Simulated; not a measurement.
# Structure relaxation of AsSe2

All numbers below come from DFT PBE, scalar-relativistic, plane waves, PAW. Cutoff 420 eV, Γ-centred k mesh, Gaussian smearing, no spin polarisation in the final step.

AsSe2 was placed on the cadmium chloride structure type (R-3m, No. 166), with As in place of Cd, Se in place of Cl, at a guessed volume.

```yaml
crystal:
  lattice:
    - [1.93302, 1.11603, 5.83823]
    - [-1.93302, 1.11603, 5.83823]
    - [0.00000, -2.23206, 5.83823]
  atoms:
    - { symbol: As, position: [0.00000, 0.00000, 0.00000] }
    - { symbol: Se, position: [0.75000, 0.75000, 0.75000] }
    - { symbol: Se, position: [0.25000, 0.25000, 0.25000] }
```

Cell and atoms relax at zero pressure; the relaxation can't lower the symmetry of the start. After a coarse first stage the cell is made exact in the group found at 0.06 Å.

The zero of energy is the elements' standard structures at the same level; no fitted shifts are applied.

(1) Which crystal results?

(2) What are its volume, energy, density and gap?

Answers

(1) It keeps R-3m (No. 166). The result has the cadmium chloride structure. Conventional cell: a = 3.653 Å, c = 18.911 Å. Around As lie 6 Se at 2.63 Å; around Se lie 3 As at 2.63 Å.

```xyz
3
Lattice="1.8266 1.0546 6.3038 -1.8266 1.0546 6.3038 0.0000 -2.1092 6.3038" Properties=species:S:1:pos:R:3 pbc="T T T"
As    0.0000    0.0000    0.0000
Se    0.0000    0.0000   14.1858
Se    0.0000    0.0000    4.7257
```

(2) The volume per atom is 24.3 Å³. The density is 5.3 g/cm³ and the energy over the elements is -0.01 eV/atom. The gap on the 12×12×12 mesh is 0 eV (a metal).

The final run used a 12×12×12 mesh on its 3-atom cell and 0.10 eV smearing. For metals, differences of a few meV/atom aren't resolved. Weakly bound directions are ill-defined at this level, which has no dispersion term. A structure relaxed within its symmetry needn't be a true minimum. The steps took about 60 core-seconds in all.

Cost: 3 runs of about 1 core-minutes in all, on Intel Xeon 6975P-C (Granite Rapids) (shared hosts).